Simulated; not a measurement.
An ordered 4-atom cell of MgCdTe₂ on the wurtzite lattice (P3m1) at its r2SCAN geometry, run at 2 levels of theory. Non-magnetic throughout. Whether this structure exists isn't addressed.

The PBE+SOC input:
```yaml
crystal:
  lattice:
    - [4.6069535273, 0.0, 0.0]
    - [-2.3034767636, 3.9897387887, 0.0]
    - [0.0, 0.0, 7.5189849013]
  atoms:
    - { symbol: Mg, position: [0.3333333333, 0.6666666667, -0.0026579655] }
    - { symbol: Cd, position: [0.6666666667, 0.3333333333, 0.5019951242] }
    - { symbol: Te, position: [0.3333333333, 0.6666666667, 0.3707505899] }
    - { symbol: Te, position: [0.6666666667, 0.3333333333, 0.8799122514] }
kpoints:
  mp_grid: { grid: [6, 6, 4] }
  band_path:
    path:
      - [0.0, 0.0, 0.0]
      - [0.5, 0.0, 0.0]
      - [0.3333333333, 0.3333333333, 0.0]
      - [0.0, 0.0, 0.5]
      - [0.5, 0.0, 0.5]
      - [0.3333333333, 0.3333333333, 0.5]
    npoints: 1
hamiltonian:
  xc: pbe
scf:
  occupations: { method: fixed }
  n_extra_bands: 10
magnetization:
  noncollinear: true
  spin_orbit: true
output:
  forces: true
  stress: true
  eigenvalues: true
```

Main results, then, where recorded, the levels near the gap in eV from the Fermi energy (columns number the bands from 0), one row a point of the path (Γ, M, K, A, L, H):
```
Crystal: 4 atoms, lattice volume = 138.203 Å³
Symmetry: 6 space group operations + 6 with time reversal
Magnetic group: BNS 156.50 (UNI 1280)
```
```
Basis set: ecut = 420 eV, 2731 PW (Γ)
Bands: 72, of which v1, the nominal top of the filled ones, is band 62 counted from 1 (61 counted from 0)
k-points: 24 of 144 (time reversal used)
Free energy (F): -24148.980328 eV
Fermi energy:    6.017419 eV
--- Forces (eV/Å), atoms counted from 1 ---
  atom   1  Mg      0.00000      0.00000    -0.00368
  atom   2  Cd      0.00000      0.00000      0.00220
  atom   3  Te      0.00000      0.00000    -0.02516
  atom   4  Te      0.00000      0.00000      0.02663
--- Stress (GPa, compression-positive) ---
        0.881805       0.000000       0.000000
        0.000000       0.881805       0.000000
        0.000000       0.000000       0.882496
  P = ⅓ Tr σ = 0.8820 GPa (8.820 kbar)
```
```tsv
band_56	band_57	band_58	band_59	band_60	band_61	band_62	band_63	band_64	band_65	band_66	band_67
-0.817	-0.817	-0.096	-0.096	0.000	0.000	1.061	1.061	2.172	2.172	4.505	4.505
-1.819	-1.819	-1.586	-1.586	-0.857	-0.857	2.388	2.388	2.992	2.992	3.866	3.866
-2.134	-2.090	-2.017	-1.847	-1.715	-1.677	3.092	3.140	3.830	4.150	4.925	5.120
-0.690	-0.690	-0.677	-0.677	-0.178	-0.178	2.018	2.018	2.725	2.725	4.740	4.740
-1.600	-1.600	-1.319	-1.319	-1.135	-1.135	2.087	2.087	2.718	2.718	3.438	3.438
-2.331	-2.283	-1.331	-1.200	-1.165	-1.073	2.593	2.666	3.389	3.443	4.399	4.544
```

PBE+SOC gives a direct gap of 1.06 eV at Γ.

Task: In the first input these blocks are replaced (the band path and keys that only write files left aside):
```yaml
kpoints:
  mp_grid: { grid: [6, 6, 2] }
hamiltonian:
  xc: hse06
scf:
  occupations: { method: fixed }
  n_extra_bands: 5
```
(magnetization left out)
What comes out?

Result:
```
Basis set: ecut = 420 eV, 2731 PW (Γ)
Bands: 36, of which v1, the nominal top of the filled ones, is band 31 counted from 1 (30 counted from 0)
k-points: 14 of 72 (time reversal used)
Exchange kernel: α = 0.2500, screened, ω = 0.2079 Å⁻¹, Wigner–Seitz truncation, v(0) = 1040.5275 eV·Å³, q-mesh 6×6×2
hybrid outer 1: dexx = +1.300e-2 eV, tail = 1.40e-4 eV
hybrid outer 2: dexx = +6.352e-7 eV, tail = 4.39e-8 eV, Δε = 3.15e-3 eV, ΔF = 2.11e-3 eV/Å
Free energy (F): -24154.110110 eV
Fermi energy:    5.251447 eV
--- Forces (eV/Å), atoms counted from 1 ---
  atom   1  Mg      0.00000      0.00000      0.00338
  atom   2  Cd      0.00000      0.00000    -0.00254
  atom   3  Te      0.00000      0.00000      0.00534
  atom   4  Te      0.00000      0.00000    -0.00623
--- Stress (GPa, compression-positive) ---
        0.011865       0.000000       0.000000
        0.000000       0.011865       0.000000
        0.000000       0.000000       0.004997
  P = ⅓ Tr σ = 0.0096 GPa (0.096 kbar)
```
```tsv
band_28	band_29	band_30	band_31	band_32	band_33
-0.138	0.000	0.000	2.168	3.233	5.705
-1.709	-1.336	-0.709	3.418	4.089	4.871
-1.869	-1.798	-1.700	4.078	5.286	6.251
-0.724	-0.179	-0.179	3.139	3.814	5.941
-1.375	-1.147	-1.143	3.137	3.737	4.482
-2.287	-1.079	-0.944	3.746	4.487	5.520
```
The HSE06 gap is direct at Γ: 2.17 eV. The mean stress, 0.0 GPa, is small, and the program warns that its thresholds are loose for a hybrid's stress.

Small level splittings and stresses of the hybrids carry the error of their coarser meshes.

Totals of different functionals, or with and without spin-orbit coupling, can't be compared.

Only the levels marked +SOC include spin-orbit coupling.

The meshes of the hybrids are coarse, so their gaps aren't converged to the digits shown.

Run times: 5 timed runs behind this (inputs of 4 atoms) needed 28 s to 7.1 min of wall time each (median 67 s), on 2 threads of Intel Xeon at 2.5 GHz (Skylake/Cascade Lake). For example: PBE band structure, 28 s; PBE relaxation, 66 s; r2SCAN relaxation, 1.9 min; HSE06 single point, 7.1 min. Launch command: `dft run input.yaml --threads 2 --pin off --max-ram 2211MiB --backend cpu --events-out ev --progress --plain --runs-dir out`. This isn't a like-for-like benchmark. The hosts were shared, so the times are rough. The program was a development build.
